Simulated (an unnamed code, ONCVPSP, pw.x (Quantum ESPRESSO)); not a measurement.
**Al: does the ONCV potential hold in the solid?**

* Element: Al
* Generator: ONCVPSP 4.0.1.1 (patched build)
* Type: optimised norm-conserving Vanderbilt (ONCV)
* Functional: LDA (Perdew-Wang 92)
* Relativity: scalar-relativistic
* Frozen core: [Ne]
* Valence charge: 3
* Reference configuration: 3s2 3p1
* Partial waves: 3s: rc 2.05 bohr, ncon 4, nbas 7, qcut 4 1/bohr, 2 projectors, debl 3.7 Ha; 3p: rc 2.85 bohr, ncon 5, nbas 8, qcut 2.6 1/bohr, 1 projector; d scattering state at 0.02 Ha: rc 2.55 bohr, ncon 3, nbas 7, qcut 4.3 1/bohr, 3 projectors, debl 3 Ha
* Local potential: polynomial inside 1.65 bohr (lpopt 3, dvloc0 0 Ha)
* Core correction: none

Atomic tests: cutoffs needed: 6.0 Ha and 7.8 Ha (the cutoffs (Ha) at which the residual kinetic energy of the hardest occupied pseudo-wave falls to 1 and 0.1 mHa per electron) The cutoffs count occupied waves only; projector 3 of the d channel, the hardest unoccupied one, needs 46 Ha at the loose tolerance.; ghost test: no bound ghost flagged; GHOST(+) flagged for s at 168.7 eV; largest excitation error: +83 meV (all-electron minus pseudo) for 3s1 3p0, out of 4 test configurations.

Crystal test: fcc Al in pw.x 7.5, no spin, 14³ k-points, Fermi–Dirac smearing 0.01 Ry, cutoffs 35/140 Ry. The reference is all-electron LAPW (unnamed code) with the same functional, mesh and smearing; V0 and B0 come from Birch–Murnaghan fits to the pressures at five volumes. Errors are pseudo minus all-electron; Δ is the rms difference of the E(V) curves that follow from these fits, minima aligned, over ±6 % about the mean V0. Mesh and smearing are coarse, so the numbers serve the comparison and aren't converged zero-temperature values; the lattice is a test structure that the element need not adopt.

```json
{"V (Å³/atom)": "15.050", "P all-electron (GPa)": "4.50", "P pseudo (GPa)": "2.98"}
{"V (Å³/atom)": "15.446", "P all-electron (GPa)": "1.97", "P pseudo (GPa)": "0.63"}
{"V (Å³/atom)": "15.842", "P all-electron (GPa)": "-0.23", "P pseudo (GPa)": "-1.41"}
{"V (Å³/atom)": "16.238", "P all-electron (GPa)": "-2.14", "P pseudo (GPa)": "-3.17"}
{"V (Å³/atom)": "16.634", "P all-electron (GPa)": "-3.79", "P pseudo (GPa)": "-4.71"}
```

All-electron: a0 = 3.983 Å (V0 = 15.80 Å³/atom), B0 = 82.8 GPa.

Pseudopotential: mean pressure error (GPa): -1.20; a0 (Å): 3.963; a0 error (%): -0.50; B0 error (%): -0.6; Δ (meV/atom): 4.3. The largest radius (2.85 bohr) exceeds half the bond length (2.66 bohr), so the spheres overlap, which is one possible source of error among others.

At the middle volume, how do free energy and pressure move when the wave cutoff is lowered (ecutrho kept at four times it)?

```json
{"cutoff (Ry)": "16", "shift of F (meV/atom)": "+2.9", "shift of P (GPa)": "-0.14"}
{"cutoff (Ry)": "21", "shift of F (meV/atom)": "+1.2", "shift of P (GPa)": "-0.00"}
{"cutoff (Ry)": "28", "shift of F (meV/atom)": "+0.4", "shift of P (GPa)": "+0.00"}
```

The run at the middle volume (104 k-points, 5 iterations) took about 6.9 s on one core of a shared host (Neoverse-N1, 64 threads, 124 GiB, load 48).
